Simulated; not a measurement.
Input, command and steps of a relaxation.

```yaml
crystal:
  lattice:
    - [4.0914980752, 0.0, 0.0]
    - [0.0, 4.0914980752, 0.0]
    - [0.0, 0.0, 4.0494431856]
  atoms:
    - { symbol: Ta, position: [0.0, 0.5, 0.5] }
    - { symbol: Ta, position: [0.5, 0.0, 0.5] }
    - { symbol: Ta, position: [0.5, 0.5, 0.0] }
    - { symbol: Ge, position: [0.0, 0.0, 0.0] }
basis:
  ecutwfc: 420
kpoints:
  mp_grid: { grid: [4, 4, 4] }
hamiltonian:
  xc: pbe
scf:
  occupations: { method: gaussian, width: 0.1 }
  lower_state_search: "off"
output:
  forces: true
  stress: true
  eigenvalues: true
relax:
  adjacent_minimum: "off"
  f_tol: 0.04
  max_steps: 70
  cell: { stress_tol: 0.4 }
```

```bash
dft run input.yaml --threads 1 --pin off --max-ram 2560MiB --backend cpu --events-out ev --progress --plain --runs-dir out
```

The calculation used DFT PBE, scalar-relativistic, plane waves, PAW.

Of 12 frames 10 are shown, positions in Å and forces in eV/Å; the SCF threshold varies from step to step. Steps run on the plane waves of an earlier cell, with a Pulay correction in the pressure. The basis is chosen afresh for the last frame, the zero of the energies, and at times for earlier ones too; energy and pressure step there, also at an unchanged geometry. The mark taken_back stands on steps that the optimiser undid.

```xyz
4
Lattice="4.0915 0.0000 0.0000 0.0000 4.0915 0.0000 0.0000 0.0000 4.0494" Properties=species:S:1:pos:R:3:forces:R:3 pbc="T T T" step=1 free_energy_over_end_meV_per_atom=40.91 pressure_GPa=5.62
Ta    0.0000    2.0457    2.0247    0.0000    0.0000    0.0000
Ta    2.0457    0.0000    2.0247    0.0000    0.0000    0.0000
Ta    2.0457    2.0457    0.0000    0.0000    0.0000    0.0000
Ge    0.0000    0.0000    0.0000    0.0000    0.0000    0.0000
4
Lattice="4.2553 0.0000 0.0000 0.0000 4.2553 0.0000 0.0000 0.0000 4.1450" Properties=species:S:1:pos:R:3:forces:R:3 pbc="T T T" step=2 free_energy_over_end_meV_per_atom=83.51 pressure_GPa=-11.89 taken_back
Ta    0.0000    2.1277    2.0725    0.0000    0.0000    0.0000
Ta    2.1277    0.0000    2.0725    0.0000    0.0000    0.0000
Ta    2.1277    2.1277    0.0000    0.0000    0.0000    0.0000
Ge    0.0000    0.0000    0.0000    0.0000    0.0000    0.0000
4
Lattice="4.1565 0.0000 0.0000 0.0000 4.1565 0.0000 0.0000 0.0000 4.0548" Properties=species:S:1:pos:R:3:forces:R:3 pbc="T T T" step=3 free_energy_over_end_meV_per_atom=31.13 pressure_GPa=-0.80
Ta    0.0000    2.0783    2.0274    0.0000    0.0000    0.0000
Ta    2.0783    0.0000    2.0274    0.0000    0.0000    0.0000
Ta    2.0783    2.0783    0.0000    0.0000    0.0000    0.0000
Ge    0.0000    0.0000    0.0000    0.0000    0.0000    0.0000
4
Lattice="4.2415 0.0000 0.0000 0.0000 4.2415 0.0000 0.0000 0.0000 3.8749" Properties=species:S:1:pos:R:3:forces:R:3 pbc="T T T" step=5 free_energy_over_end_meV_per_atom=18.56 pressure_GPa=0.13
Ta    0.0000    2.1207    1.9374    0.0000    0.0000    0.0000
Ta    2.1207    0.0000    1.9374    0.0000    0.0000    0.0000
Ta    2.1207    2.1207    0.0000    0.0000    0.0000    0.0000
Ge    0.0000    0.0000    0.0000    0.0000    0.0000    0.0000
4
Lattice="4.2880 0.0000 0.0000 0.0000 4.2880 0.0000 0.0000 0.0000 3.8134" Properties=species:S:1:pos:R:3:forces:R:3 pbc="T T T" step=6 free_energy_over_end_meV_per_atom=12.64 pressure_GPa=-1.17
Ta    0.0000    2.1440    1.9067    0.0000    0.0000    0.0000
Ta    2.1440    0.0000    1.9067    0.0000    0.0000    0.0000
Ta    2.1440    2.1440    0.0000    0.0000    0.0000    0.0000
Ge    0.0000    0.0000    0.0000    0.0000    0.0000    0.0000
4
Lattice="4.3307 0.0000 0.0000 0.0000 4.3307 0.0000 0.0000 0.0000 3.7363" Properties=species:S:1:pos:R:3:forces:R:3 pbc="T T T" step=7 free_energy_over_end_meV_per_atom=6.65 pressure_GPa=-1.23
Ta    0.0000    2.1653    1.8682    0.0000    0.0000    0.0000
Ta    2.1653    0.0000    1.8682    0.0000    0.0000    0.0000
Ta    2.1653    2.1653    0.0000    0.0000    0.0000    0.0000
Ge    0.0000    0.0000    0.0000    0.0000    0.0000    0.0000
4
Lattice="4.3818 0.0000 0.0000 0.0000 4.3818 0.0000 0.0000 0.0000 3.6175" Properties=species:S:1:pos:R:3:forces:R:3 pbc="T T T" step=8 free_energy_over_end_meV_per_atom=2.63 pressure_GPa=0.02
Ta    0.0000    2.1909    1.8087    0.0000    0.0000    0.0000
Ta    2.1909    0.0000    1.8087    0.0000    0.0000    0.0000
Ta    2.1909    2.1909    0.0000    0.0000    0.0000    0.0000
Ge    0.0000    0.0000    0.0000    0.0000    0.0000    0.0000
4
Lattice="4.4592 0.0000 0.0000 0.0000 4.4592 0.0000 0.0000 0.0000 3.4781" Properties=species:S:1:pos:R:3:forces:R:3 pbc="T T T" step=10 free_energy_over_end_meV_per_atom=3.12 pressure_GPa=0.18 taken_back
Ta    0.0000    2.2296    1.7391    0.0000    0.0000    0.0000
Ta    2.2296    0.0000    1.7391    0.0000    0.0000    0.0000
Ta    2.2296    2.2296    0.0000    0.0000    0.0000    0.0000
Ge    0.0000    0.0000    0.0000    0.0000    0.0000    0.0000
4
Lattice="4.4234 0.0000 0.0000 0.0000 4.4234 0.0000 0.0000 0.0000 3.5433" Properties=species:S:1:pos:R:3:forces:R:3 pbc="T T T" step=11 free_energy_over_end_meV_per_atom=1.28 pressure_GPa=0.00
Ta    0.0000    2.2117    1.7717    0.0000    0.0000    0.0000
Ta    2.2117    0.0000    1.7717    0.0000    0.0000    0.0000
Ta    2.2117    2.2117    0.0000    0.0000    0.0000    0.0000
Ge    0.0000    0.0000    0.0000    0.0000    0.0000    0.0000
4
Lattice="4.4234 0.0000 0.0000 0.0000 4.4234 0.0000 0.0000 0.0000 3.5433" Properties=species:S:1:pos:R:3:forces:R:3 pbc="T T T" step=12 free_energy_over_end_meV_per_atom=0.00 pressure_GPa=0.08
Ta    0.0000    2.2117    1.7717    0.0000    0.0000    0.0000
Ta    2.2117    0.0000    1.7717    0.0000    0.0000    0.0000
Ta    2.2117    2.2117    0.0000    0.0000    0.0000    0.0000
Ge    0.0000    0.0000    0.0000    0.0000    0.0000    0.0000
```

The start puts this composition into another compound's structure type, which needn't suit it. At the end the space group is P4/mmm (tolerance 0.05 Å).

It took 30 s on 1 thread of Arm Neoverse V1, with other jobs on the host, peak memory 0.36 GiB.

The k mesh is coarse. Spin–orbit coupling is left out, which can shift energies with elements as heavy as these.